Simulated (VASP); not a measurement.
# Si2HC2 in VASP: notebook, part 2 of 2

VASP 6.6.1. Earlier steps stand in the parts before.

## (4) Single point, PBEsol

Input file INCAR:

```
  ALGO = Normal
  EDIFF = 1E-6
  ENCUT = 450
  GGA = PS
  ISIF = 2
  ISMEAR = 0
  LASPH = T
  LCHARG = F
  LREAL = F
  LWAVE = F
  NELM = 60
  PREC = Accurate
  SIGMA = 0.05
```

Input file KPOINTS:

```
k-points
0
Gamma
  8 8 1
```

Input file POSCAR:

```
Si2HC2
1.0
    3.0800000000      0.0000000000      0.0000000000
   -1.5400000000      2.6673580000      0.0000000000
    0.0000000000      0.0000000000     23.7900000000
C Si H
4 4 2
Direct
    1.0000000000      1.0000000000      0.3207920000
    0.3333330000      0.6666670000      0.4250820000
    0.6666670000      0.3333330000      0.5313270000
    0.3333330000      0.6666670000      0.6370710000
    0.3333330000      0.6666670000      0.3457160000
    0.6666670000      0.3333330000      0.4517000000
    0.3333330000      0.6666670000      0.5576380000
    0.0000000000      0.0000000000      0.6629990000
    0.0000000000      0.0000000000      0.7263100000
    0.0000000000      0.0000000000      0.2741110000
```

Potentials or basis: VASP PAW PBE potentials, release 64 (C, Si, H).

Launch:

```
$ cat potpaw_PBE.64/C/POTCAR potpaw_PBE.64/Si/POTCAR potpaw_PBE.64/H/POTCAR > POTCAR
$ mpirun -np 1 vasp_std > vasp.out
```

OUTCAR:

```text
EDIFF = 1E-6
   ENCUT = 450
   GGA = PS
   ISIF = 2
   ISMEAR = 0
   LASPH = T
   LREAL = F
   NELM = 60
   PREC = Accurate

 ion  position               nearest neighbor table
   1  0.000  0.000  0.321-  10 1.11   5 1.87   5 1.87   5 1.87
   2  0.333  0.667  0.425-   6 1.89   6 1.89   6 1.89   5 1.89
   3  0.667  0.333  0.531-   7 1.89   7 1.89   7 1.89   6 1.89
   4  0.333  0.667  0.637-   8 1.88   8 1.88   8 1.88   7 1.89
   5  0.333  0.667  0.346-   1 1.87   1 1.87   1 1.87   2 1.89   6 3.09   6 3.09   6 3.09
   6  0.667  0.333  0.452-   2 1.89   2 1.89   2 1.89   3 1.89   7 3.08   7 3.08   7 3.08   5 3.09
                             5 3.09   5 3.09
   7  0.333  0.667  0.558-   3 1.89   3 1.89   3 1.89   4 1.89   8 3.07   8 3.07   8 3.07   6 3.08
                             6 3.08   6 3.08
   8  0.000  0.000  0.663-   9 1.51   4 1.88   4 1.88   4 1.88   7 3.07   7 3.07   7 3.07
   9  0.000  0.000  0.726-   8 1.51
  10  0.000  0.000  0.274-   1 1.11

  LATTYP: Found a hexagonal cell.
 ALAT       =     3.0800000000
 C/A-ratio  =     7.7240259740

  Lattice vectors:

 A1 = (   3.0800000000,   0.0000000000,   0.0000000000)
 A2 = (  -1.5400000000,   2.6673580000,   0.0000000000)
 A3 = (   0.0000000000,   0.0000000000,  23.7900000000)

Analysis of symmetry for initial positions (statically):
=====================================================================
 Subroutine PRICEL returns:
 Original cell was already a primitive cell.

 Routine SETGRP: Setting up the symmetry group for a
 hexagonal supercell.

 Subroutine GETGRP returns: Found  6 space group operations
 (whereof  6 operations were pure point group operations)
 out of a pool of 24 trial point group operations.

The static configuration has the point symmetry C_3v.

Analysis of symmetry for dynamics (positions and initial velocities):
=====================================================================
 Subroutine PRICEL returns:
 Original cell was already a primitive cell.
[... 137 lines left out ...]
   IVDW    =     0    specifies the selected vdW correction
   LEPSILON=     F    determine dielectric tensor
   LRPA    =     F    only Hartree local field effects (RPA)
 non-spin polarized calculation
 Gauss-broadening in eV      SIGMA  =   0.05
  energy-cutoff  :      450.00
  volume of cell :      195.45
 maximum number of plane-waves:      4283
 NGX is ok and might be reduce to    24
   NGX = 11   NGY = 11   NGZ = 83

 number of electron      34.0000001 magnetization

 Free energy of the ion-electron system (eV)
  ---------------------------------------------------
  ext. energy  EPLUGINS =         0.00000000
  ---------------------------------------------------
  free energy    TOTEN  =       -70.20920665 eV

  energy without entropy =      -70.20920665  energy(sigma->0) =      -70.20920665

 E-fermi :   0.9239     XC(G=0):  -5.8598

 val. band max:        0.6867344323   @ k =   0.0000   0.0000   0.0000
 cond. band min:       3.1007316985   @ k =   0.5000   0.0000   0.0000
 fundamental gap:      2.4139972662
 Fermi energy:         0.9239286755

 k-point     1 :       0.0000    0.0000    0.0000
  band No.  band energies     occupation
      1     -14.5069      2.00000
      2     -13.8707      2.00000
      3     -12.8931      2.00000
      4     -11.7496      2.00000
      5      -7.5340      2.00000
      6      -6.1700      2.00000
[... 249 lines left out ...]
     22       6.8247      0.00000
     23       7.5931      0.00000

------------------------ aborting loop because EDIFF is reached ----------------------------------------

  FORCE on cell =-STRESS in cart. coord.  units (eV):
  Direction    XX          YY          ZZ          XY          YZ          ZX
  --------------------------------------------------------------------------------------
  -------------------------------------------------------------------------------------
  Total        0.4682079      0.4682079     -0.2184368      0.0000000      0.0000000      0.0000000
  in kB        3.8381584      3.8381577     -1.7906468      0.0000000      0.0000000      0.0000000
  external PRESSURE =       1.9618898 kB  Pullay stress =       0.0000000 kB

 VOLUME and BASIS-vectors are now :
 -----------------------------------------------------------------------------
  energy-cutoff  :      450.00
  volume of cell :      195.45
      direct lattice vectors                 reciprocal lattice vectors
     3.080000000  0.000000000  0.000000000     0.324675325  0.187451403  0.000000000
    -1.540000000  2.667358000  0.000000000     0.000000000  0.374902806  0.000000000
     0.000000000  0.000000000 23.790000000     0.000000000  0.000000000  0.042034468

 POSITION                                       TOTAL-FORCE (eV/Angst)
 -----------------------------------------------------------------------------------
      0.00000      0.00000      7.63164         0.000000     -0.000000     -0.007292
     -0.00000      1.77824     10.11270         0.000000     -0.000000     -0.007379
      1.54000      0.88912     12.64027        -0.000000     -0.000000     -0.003002
     -0.00000      1.77824     15.15592        -0.000000      0.000000     -0.002302
     -0.00000      1.77824      8.22458        -0.000000      0.000000      0.007595
      1.54000      0.88912     10.74594        -0.000000      0.000000      0.004736
     -0.00000      1.77824     13.26621         0.000000      0.000000      0.007311
      0.00000      0.00000     15.77275         0.000000     -0.000000     -0.006326
      0.00000      0.00000     17.27891         0.000000     -0.000000      0.002639
      0.00000      0.00000      6.52110         0.000000     -0.000000      0.004021
 -----------------------------------------------------------------------------------
    total drift:                                0.000480     -0.000277     -0.000446

  FREE ENERGIE OF THE ION-ELECTRON SYSTEM (eV)
  ---------------------------------------------------
  free  energy   TOTEN  =       -70.2092066477 eV

  energy  without entropy=      -70.2092066477  energy(sigma->0) =      -70.20920665
```

OSZICAR:

```text
N       E                     dE             d eps       ncg     rms          rms(c)
DAV:   1     0.182602969552E+03    0.18260E+03   -0.13028E+04   460   0.108E+03
DAV:   2    -0.550901101477E+02   -0.23769E+03   -0.22830E+03   654   0.235E+02
DAV:   3    -0.773389244495E+02   -0.22249E+02   -0.22110E+02   538   0.757E+01
[... 16 lines left out ...]
DAV:  20    -0.702091786107E+02   -0.32505E-04   -0.19737E-06   463   0.568E-03    0.127E-03
DAV:  21    -0.702091979360E+02   -0.19325E-04   -0.14378E-06   449   0.402E-03    0.711E-04
DAV:  22    -0.702092036259E+02   -0.56898E-05   -0.32354E-07   436   0.251E-03    0.289E-04
DAV:  23    -0.702092058410E+02   -0.22151E-05   -0.11355E-07   384   0.139E-03    0.203E-04
DAV:  24    -0.702092066477E+02   -0.80673E-06   -0.39335E-08   391   0.892E-04
   1 F= -.70209207E+02 E0= -.70209207E+02  d E =-.148207E-12
```

stdout:

```text
POSCAR found type information on POSCAR C SiH
 POSCAR found :  3 types and      10 ions
 scaLAPACK will be used
 -----------------------------------------------------------------------------
|                                                                             |
|                                                                             |
|     You enforced a specific xc type in the INCAR file but a different       |
|     I HOPE YOU KNOW WHAT YOU ARE DOING!                                     |
|                                                                             |
 -----------------------------------------------------------------------------

 LDA part: xc-table for (Slater+PW92), standard interpolation
 POSCAR, INCAR and KPOINTS ok, starting setup
 FFT: planning ... GRIDC
 FFT: planning ... GRID_SOFT
 FFT: planning ... GRID
 WAVECAR not read
 entering main loop
```

Wall time 50 s (1 thread of Intel Xeon Platinum 8375C at 2.90GHz (Ice Lake), shared host); peak memory 0.3 GiB.

Results:

* Free energy: -70.2092 eV
* Largest force: 0.008 eV/Å
* Band gap on the k mesh: 2.41 eV, indirect (least direct gap 3.65 eV)

Forces on the atoms (eV/Å):
```
C    0.000  0.000 -0.007
C    0.000  0.000 -0.007
C    0.000  0.000 -0.003
C    0.000  0.000 -0.002
Si   0.000  0.000  0.008
Si   0.000  0.000  0.005
Si   0.000  0.000  0.007
Si   0.000  0.000 -0.006
H    0.000  0.000  0.003
H    0.000  0.000  0.004
```

Levels at points of the mesh, in eV from the valence-band top:
```
           k point  band 13  band 14  band 15  band 16  band 17  band 18  band 19  band 20  band 21  band 22
(0.00, 0.00, 0.00)    -0.64    -0.32    -0.32     0.00     0.00     3.65     4.87     5.21     5.48     5.63
(0.50, 0.00, 0.00)    -2.52    -2.42    -1.83    -1.78    -1.24     2.41     2.54     4.21     4.90     5.27
```

Caveat: the cutoff is under 1.25 times the usual one of these potentials, so pressure, stress and relaxed cells hold a basis-set (Pulay) error; the PAW data sets were made with another functional, which shifts forces and pressure a little.

## (5) Single point, r2SCAN

Input file INCAR:

```
SYSTEM = Si2HC2
  ALGO = Normal
  EDIFF = 1E-6
  ENCUT = 450
  ISIF = 2
  ISMEAR = 0
  LASPH = .TRUE.
  LCHARG = .TRUE.
  LELF = .TRUE.
  LMIXTAU = .TRUE.
  LREAL = .FALSE.
  LVACPOTAV = .TRUE.
  LVHAR = .TRUE.
  LWAVE = .FALSE.
  METAGGA = R2SCAN
  NELM = 100
  PREC = Accurate
  SIGMA = 0.05
```

Input file KPOINTS:

```
k-points
0
G
  8 8 1
  0 0 0
```

Input file POSCAR:

```
Si2HC2
1.0
    3.0800000000      0.0000000000      0.0000000000
   -1.5400000000      2.6673580000      0.0000000000
    0.0000000000      0.0000000000     23.7900000000
C Si H
4 4 2
Direct
    0.0000000000      0.0000000000      0.3211910000
    0.3333330000      0.6666670000      0.4251480000
    0.6666670000      0.3333330000      0.5313090000
    0.3333330000      0.6666670000      0.6369440000
    0.3333330000      0.6666670000      0.3458510000
    0.6666670000      0.3333330000      0.4517340000
    0.3333330000      0.6666670000      0.5575760000
    1.0000000000      0.0000000000      0.6627630000
    0.0000000000      0.0000000000      0.7283094128
    0.0000000000      0.0000000000      0.2748610000
```

Launch:

```
$ cat potpaw_PBE.64/C/POTCAR potpaw_PBE.64/Si/POTCAR potpaw_PBE.64/H/POTCAR > POTCAR
$ mpirun -np 1 vasp_std > vasp.out
```

Wall time 5.7 min (1 thread of Intel Xeon 6975P-C (Granite Rapids), shared host); peak memory 0.34 GiB.

The run converged. Its results:

```yaml
Free_energy: -84.2227 eV
Largest_force: 1.037 eV/Å
Band_gap_on_the_k_mesh: 2.95 eV, indirect (least direct gap 4.24 eV)
```

Forces in eV/Å, atoms in the order of the input:
```
C    0.000  0.000  0.005
C    0.000  0.000  0.010
C    0.000  0.000  0.004
C    0.000  0.000  0.034
Si   0.000  0.000 -0.008
Si   0.000  0.000 -0.007
Si   0.000  0.000 -0.009
Si   0.000  0.000  1.012
H    0.000  0.000 -1.037
H    0.000  0.000 -0.003
```

Levels at points of the mesh, in eV from the valence-band top:
```tsv
k point	band 15	band 16	band 17	band 18	band 19	band 20
(0.00, 0.00, 0.00)	-0.34	0.00	0.00	4.31	5.49	5.83
(0.50, 0.00, 0.00)	-1.91	-1.79	-1.29	2.95	3.07	4.83
```

Caveat: the cutoff is under 1.25 times the usual one of these potentials, so pressure, stress and relaxed cells hold a basis-set (Pulay) error; the PAW data sets were made with another functional, which shifts forces and pressure a little. r2SCAN opens gaps a little over a GGA but as a rule still falls short of measured ones.

## (6) Single point, r2SCAN

Input file INCAR:

```
SYSTEM = Si2HC2
ALGO = Normal
EDIFF = 1E-7
ENCUT = 450
ISIF = 2
ISMEAR = 0
LASPH = .True.
LCHARG = .False.
LMIXTAU = .True.
LREAL = .False.
LWAVE = .False.
METAGGA = R2SCAN
NBANDS = 28
NELM = 80
PREC = Accurate
SIGMA = 0.05
```

Input file KPOINTS:

```
k-points
0
Gamma
  8 8 1
  0 0 0
```

Changes to POSCAR since step 5:

```diff
@@ -16,3 +16,3 @@
     1.0000000000      0.0000000000      0.6627630000
-    0.0000000000      0.0000000000      0.7283094128
+    0.0000000000      0.0000000000      0.7388180298
     0.0000000000      0.0000000000      0.2748610000
```

Potentials or basis: VASP PAW PBE potentials, release 64 (C, Si, H).

Launch:

```
$ cat potpaw_PBE.64/C/POTCAR potpaw_PBE.64/Si/POTCAR potpaw_PBE.64/H/POTCAR > POTCAR
$ mpirun -np 1 vasp_std > vasp.out
```

It took 5.3 min on 1 thread of Intel Xeon 6975P-C (Granite Rapids), shared host; peak memory 0.35 GiB.

It converged, with:

| Quantity | Value |
| --- | --- |
| Free energy | -83.6873 eV |
| Largest force | 2.872 eV/Å |
| Band gap on the k mesh | 2.97 eV, indirect (least direct gap 4.25 eV) |

Forces in eV/Å, atoms in the order of the input:
```
C    0.000  0.000  0.016
C    0.000  0.000  0.031
C    0.000  0.000  0.025
C    0.000  0.000  0.158
Si   0.000  0.000 -0.032
Si   0.000  0.000 -0.028
Si   0.000  0.000 -0.049
Si   0.000  0.000  2.751
H    0.000  0.000 -2.872
H    0.000  0.000  0.000
```

Levels at points of the mesh, in eV from the valence-band top:
| k point | band 13 | band 14 | band 15 | band 16 | band 17 | band 18 | band 19 | band 20 | band 21 | band 22 |
| --- | --- | --- | --- | --- | --- | --- | --- | --- | --- | --- |
| (0.00, 0.00, 0.00) | -0.68 | -0.34 | -0.34 | 0.00 | 0.00 | 4.44 | 5.49 | 5.84 | 6.07 | 6.26 |
| (0.50, 0.00, 0.00) | -2.62 | -2.41 | -1.91 | -1.29 | -1.28 | 2.97 | 3.07 | 4.85 | 5.55 | 5.69 |

Caveat: the cutoff is under 1.25 times the usual one of these potentials, so pressure, stress and relaxed cells hold a basis-set (Pulay) error; the PAW data sets were made with another functional, which shifts forces and pressure a little.

## (7) Overview

```csv
level,potentials or basis,gap on the mesh (eV),largest force (eV/Å)
LDA,"VASP PAW LDA potentials, release 64 (C, Si, H)",2.49,2.21
PBEsol,"VASP PAW PBE potentials, release 64 (C, Si, H)",2.41,0.01
r2SCAN,"VASP PAW PBE potentials, release 64 (C, Si, H)",2.97,2.87
```

Alike in all rows: task single point; no spin polarisation; cell as given; k mesh 8 × 8 × 1; cutoff (eV) 450; smearing gaussian 0.05 eV.

Caveats: the cutoff is under 1.25 times the usual one of these potentials, so pressure, stress and relaxed cells hold a basis-set (Pulay) error; the PAW data sets were made with another functional, which shifts forces and pressure a little (some runs).

Absolute energies hang on the potentials; compare differences alone.
